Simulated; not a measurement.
Theory: DFT PBE, scalar-relativistic, plane waves, PAW. Settings: cutoff 420 eV, Γ-centred meshes spaced at most about 0.3 Å⁻¹, and about 0.25 Å⁻¹ or finer for metals (2π included), Gaussian smearing. No spin polarisation.

All energies are static (0 K, no zero-point motion).

Two relaxed structures of BiSbS4:

A.

```xyz
6
Lattice="-3.2640 3.2640 4.9044 3.2640 -3.2640 4.9044 3.2640 3.2640 -4.9044" Properties=species:S:1:pos:R:3 pbc="T T T"
Sb    0.0000    0.0000    0.0000
Bi    3.2640    0.0000    2.4522
S     1.5186    1.3144   -1.2591
S     1.7454    1.9496    3.6453
S     1.9496   -1.7454    6.1635
S     1.3144    5.0094    1.2591
```

B.

```xyz
6
Lattice="6.7218 0.0000 0.0000 0.0000 3.8163 0.0000 -0.2494 0.0000 6.8110" Properties=species:S:1:pos:R:3 pbc="T T T"
Sb   -0.1247    1.9081    3.4055
Bi    0.0000    0.0000    0.0000
S     5.0641    0.0000    4.3326
S     1.4083    0.0000    2.4784
S     1.3286    1.9081    5.4476
S     5.1438    1.9081    1.3634
```

Question: Which would you expect to be lower, and how large is the difference?

Answer: B is lower, by 80 meV/atom. A has space group I-4 (No. 82), 34.8 Å³/atom and a gap of 1.46 eV on its mesh; B has Sb and Bi ordered on cadmium iodide sites, space group P2/m (No. 10), 29.1 Å³/atom and no gap. Counting S atoms around Bi and Sb (those within 1.25 times the shortest such distance or 1.15 times the sum of covalent radii, 1.27 where that leaves under three), A has Bi 4, Sb 4 and B has Bi 6, Sb 6. In A, around Sb lie 4 S at 2.37 Å; around Bi lie 4 S at 2.74 Å; S has 1 Sb at 2.37 Å and 1 Bi at 2.74 Å. In B, Sb has 6 S at 2.51–2.62 Å; Bi has 6 S at 2.83–2.85 Å; around S on its first site lie 2 Sb at 2.62 Å and 1 Bi at 2.85 Å; 1 more site not described. Both come from invented guesses.

Weakly bound directions are ill-defined at this level, which has no dispersion term (P2/m), and this can change margins and order among such cells. These runs have no spin–orbit coupling, which can matter for Bi and Sb. Kohn–Sham gaps at this level usually fall short of measured ones. The missing spin–orbit coupling can work the other way here. The zero gap of P2/m may come from the functional, which often closes small gaps. Cells relaxed within their symmetry can be saddle points.
